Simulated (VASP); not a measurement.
Here is a VASP 6.6.1 calculation.

INCAR

```
  PREC = Accurate
  ENCUT = 520
  EDIFF = 1E-7
  ISMEAR = 0
  SIGMA = 0.1
  LREAL = F
  LASPH = T
  NELM = 100
  ALGO = Fast
  ISIF = 2
  LWAVE = F
  LCHARG = F
  LDIPOL = T
  IDIPOL = 3
  DIPOL = 0.5 0.5 0.500
  GGA = PE
  IVDW = 12
  NBANDS = 20
```

The input KPOINTS:

```
Automatic mesh
0
Gamma
  15 15 1
```

File POSCAR:

```
WS2
1.0
    3.1747946293      0.0000000000      0.0000000000
   -1.5873973147      2.7494528008      0.0000000000
    0.0000000000      0.0000000000     32.0000000000
W S
1 2
Direct
    0.0000000000      0.0000000000      0.5000000000
    0.3333333333      0.6666666667      0.5495449202
    0.6666666667      0.3333333333      0.4504550798
```

Potentials or basis: VASP PAW PBE potentials, release 64 (W_sv, S).

Launch:

```console
$ cat potpaw_PBE.64/W_sv/POTCAR potpaw_PBE.64/S/POTCAR > POTCAR
$ mpirun -np 1 vasp_std > vasp.out
```

Predict the largest force.

0.059 eV/Å.

Predict the dispersion energy per atom.

-0.307 eV.

Forces in eV/Å, atoms in the order of the input:
```
W    0.000  0.000  0.000
S    0.000  0.000  0.059
S    0.000  0.000 -0.059
```

The run has no spin-orbit coupling, so splittings on W are missing.

Time and hardware: the PBE+D3(BJ) single point behind this (3 atoms in its input) took 2.7 min of wall time on one MPI rank of Intel Xeon Platinum 8488C (Sapphire Rapids). The host was shared, so the time is rough.
